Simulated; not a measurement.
NiPtF6, settings compared

The input file (plane waves):

```yaml
crystal:
  lattice:
    - [4.842706, -0.15744, 0.104734]
    - [-2.5577, 4.313935, -0.173236]
    - [-2.369928, 1.361365, 4.215147]
  atoms:
    - { symbol: Ni, position: [0.479486, 0.484617, 0.509317], spin: 1.4 }
    - { symbol: Pt, position: [0.215935, 0.083132, 0.821846] }
    - { symbol: F, position: [0.882279, 0.368596, 0.794426] }
    - { symbol: F, position: [0.629174, 0.770178, 0.764979] }
    - { symbol: F, position: [0.793358, 0.885665, 0.267623] }
    - { symbol: F, position: [0.113233, 0.639784, 0.242404] }
    - { symbol: F, position: [0.367243, 0.215423, 0.27739] }
    - { symbol: F, position: [0.029691, 0.031766, 0.016179], spin: -0.3 }
kpoints:
  mp_grid: { grid: [5, 5, 4], shift: [0.5, 0.5, 0.5] }
magnetization:
  spin_polarized: true
scf:
  occupations: { method: fermi_dirac }
hamiltonian:
  pseudopotentials: { kind: paw }
  xc: pbe
  hubbard:
    projectors: all-electron-ortho-atomic
    sites: [{ species: Ni, l: d, u_eff: 6.37 }]
basis:
  ecutwfc: 420
output:
  forces: true
  stress: true
  eigenvalues: true
```

Run with:

```bash
dft run input.yaml --threads 1 --pin off --max-ram 2560MiB --backend cpu --events-out ev --progress --plain --runs-dir out
```

Origin of the cell: a cell with a point defect, so it need not be a known compound.

The smearing width isn't typed, so it takes its default of 0.1 eV.

Output of this run (shortened):

```
Ni: projections on atomic orbitals take those of the free atom [Ne] 3s2 3p6 3d8 4s2, of charge +0.00 (hamiltonian.pseudopotentials.projection_atoms); the dataset's partial waves leave at most […]
Pt: projections on atomic orbitals take those of the free atom [Kr 4d10 4f14] 5s2 5p6 5d9 6s1, of charge +0.00 (hamiltonian.pseudopotentials.projection_atoms); the dataset's partial waves lea […]
F: projections on atomic orbitals take those of the free atom [He] 2s2 2p5, of charge +0.00 (hamiltonian.pseudopotentials.projection_atoms); the dataset's partial waves leave at most 1.6e-8 o […]
Pseudopotentials: kind: paw
Pseudopotential: Ni, paw, valence charge 18, recommended cutoff 420 eV (normal), Ni.paw
Pseudopotential: Pt, paw, valence charge 18, recommended cutoff 420 eV (normal), Pt.paw
Pseudopotential: F, paw, valence charge 7, recommended cutoff 420 eV (normal), F.paw
Functional definition: PBE
  exchange = pbe_x(kappa = kappa, mu = beta*pi^2/3)
  correlation = pbe_c(beta = beta)
Crystal: 8 atoms, lattice volume = 88.145 Å³
Basis set: ecut = 420 eV, 1719 PW (Γ), exchange–correlation on 72×72×72 points (8 copies of the dense FFT grid, shifted against one another)
[… 12 lines left out …]
Initial density: superposition of atomic densities (chi_scale 0.1, normalization cell, long waves kept (reshape's long-wave potential 0.20 eV rms))
Starting moments: Σ|m| = 1.7 μB on 2 of 8 sites
Functional: x = pbe(κ = 0.804, μ = 0.219515), c = pbe(β = 0.066725)
SCF iter   1: F=—  HF=-23230.559607 eV  Δρ=2.88e-1  dr2=2.08e2  dr2_m=3.91e0  M=0.004 μB ∫|m|=0.206 μB  defer=2
SCF iter   2: F=—  HF=-23192.549315 eV  Δρ=8.93e-2  dr2=1.99e1  dr2_m=6.21e-1  M=0.591 μB ∫|m|=0.794 μB  defer=183
SCF iter   3: F=—  HF=-23189.498934 eV  Δρ=4.45e-2  dr2=3.89e0  dr2_m=9.48e-2  M=0.802 μB ∫|m|=1.127 μB  defer=183
SCF iter   4: F=—  HF=-23188.861111 eV  Δρ=2.79e-2  dr2=2.48e0  dr2_m=6.92e-2  M=0.802 μB ∫|m|=1.197 μB  defer=183
SCF iter   5: F=—  HF=-23189.041584 eV  Δρ=5.62e-2  dr2=6.14e0  dr2_m=1.14e-1  M=0.712 μB ∫|m|=1.253 μB  defer=183
[… 19 lines left out …]
SCF iter  25: F=—  HF=-23189.647227 eV  Δρ=5.40e-5  dr2=5.49e-6  dr2_m=1.78e-7  M=0.441 μB ∫|m|=2.543 μB  defer=190
SCF iter  26: F=—  HF=-23189.647227 eV  Δρ=2.84e-5  dr2=8.88e-7  dr2_m=8.71e-8  M=0.441 μB ∫|m|=2.543 μB  defer=190
SCF iter  27: F=—  HF=-23189.647227 eV  Δρ=1.90e-5  dr2=8.02e-7  dr2_m=3.94e-8  M=0.441 μB ∫|m|=2.543 μB  defer=190
SCF iter  28: F=—  HF=-23189.647227 eV  Δρ=1.07e-5  dr2=2.14e-7  dr2_m=1.21e-8  M=0.441 μB ∫|m|=2.543 μB  defer=190
SCF iter  29: F=-23189.647227 eV  HF=-23189.647227 eV  Δρ=7.01e-6  dr2=6.54e-8  dr2_m=9.76e-9  M=0.441 μB ∫|m|=2.543 μB
SCF 1 converged in 29 iterations: F = -23189.647227 eV  dr2 = 6.54e-8
SCF converged after 29 iterations
Magnetization: 0.4410 μB (39.2205 up, 38.7795 down)
Absolute magnetization: 2.5516 μB (∫|ρ↑−ρ↓|, with the PAW one-centre terms)
Spin contamination: 1.0922 ħ² per cell (⟨S²⟩ above its minimum at these occupations)
Per-site moments (μB) at R_I (Å): [(1.353106, 0.771818), (-0.103309, 0.608289), (-0.106242, 0.771546), (-0.030685, 0.777283), (0.002659, 0.721026), (-0.042283, 0.800854), (-0.161940, 0.679880), (-0.330737, 0.608289)]
Free energy (F): -23189.647227 eV
Harris-Foulkes:  -23189.647227 eV  (|F-HF|=2.93e-8)
Internal energy: -23189.548939 eV  (E = F + TS)
E sigma→0 (E₀):  -23189.598083 eV
Entropy (-TS):   -0.098288 eV (-12.286 meV/atom)
Fermi energy:    6.743443 eV
--- Per-component energies (eV) ---
  E_band       = -1040.820977
  E_kinetic    = 2165.021847
  E_local      = -10720.977029  (includes V_loc(G=0)·N_el)
  E_nonlocal   = 1289.236720
  E_hartree    = 4237.817010
  E_xc         = -820.104988
  E_vxc        = -1018.990487  (∫ρ·V_xc dr)
  E_hubbard    = 1.718693  (on-site DFT+U / exact-exchange correction)
  E_vhub       = -22.828943  (the Hubbard potential's part of the band-sum identity)
  E_paw        = -12287.434766  (= ΣΔE_a)
  E_vpaw       = -1207.921350  (= ΣTr[D̂ρ^β])
  E_aug_tail   = 0.013089  (compensation charges beyond the density's cutoff)
  E_ewald      = -7054.839514
  E_smearing   = -0.098288  (= −TS)
[… 7 lines left out …]
  atom   5  F     -4.475954    -0.855562     3.457125
  atom   6  F      2.065770    -2.210397     1.621988
  atom   7  F      2.201802     4.502612     4.787910
  atom   8  F    -20.104299     0.283463     9.874707
  max |Σ_I F_I| component: 1.48e-4 eV/Å
--- Stress (GPa, compression-positive) ---
       71.306939       2.258435     -36.948822
        2.258285      37.081022       1.449944
      -36.948912       1.449725      57.111792
  P = ⅓ Tr σ = 55.1666 GPa (551.666 kbar)
Occupation matrices written to <dir>
```

The same input was run again with these changes:

1. `scf.mixing.algorithm` default → msr1; `scf.mixing.beta` default → 0.3; `scf.mixing.ndim` default → 2; `scf.lower_state_search` default → "off"
2. `hamiltonian.xc` pbe → revpbe; `scf.mixing.algorithm` default → anderson; `scf.mixing.beta` default → 0.9; `scf.mixing.ndim` default → 8; `magnetization` { spin_polarized: true } → default (starts: off); typed moments: none
3. `basis.ecutwfc` 420 → "250 eV"; `magnetization` { spin_polarized: true } → { spin_polarized: true } (starts: flip); typed moments: Ni1 1.4, F8 -0.3
4. `kpoints.KSPACING` default → 0.3; `scf.max_iter` default → 75

```tsv
run	end	SCF iterations	P (GPa)	max force component (eV/Å)	moment (μB)	ΔE(σ→0) (meV/atom)
base	converged	29	55.17	21.012	0.44	0
1	converged	38	55.17	21.012	0.44	0.00
2	converged	25	55.87	21.839	–	–
3	converged	26	51.27	20.690	0.62	2625.26
4	input refused	0	–	–	–	–
```

Energies are compared only where functional, datasets, charge and starting cell are the same.

Not properties of the system: run 2 (too coarse or loose: spin switched off), run 3 (too coarse or loose: `basis.ecutwfc` = "250 eV").

Caveats of the base run: no spin-orbit coupling, though heavy elements are present; one start, so the magnetic state may not be the lowest; the given cell is far from equilibrium, with atoms too close or a volume far off; the k mesh is coarse if the cell is a metal.

Run 2: forces of this functional can be a tenth off on datasets made under PBE; no spin polarisation, so a magnetic state may lie lower.
Run 3: the cutoff lies below the datasets' advice.

The base run ran for 77 s on 1 thread of Intel(R) Xeon(R) 6975P-C (Granite Rapids), with other jobs on the host, peak memory 0.67 GiB, from the program's own first density.
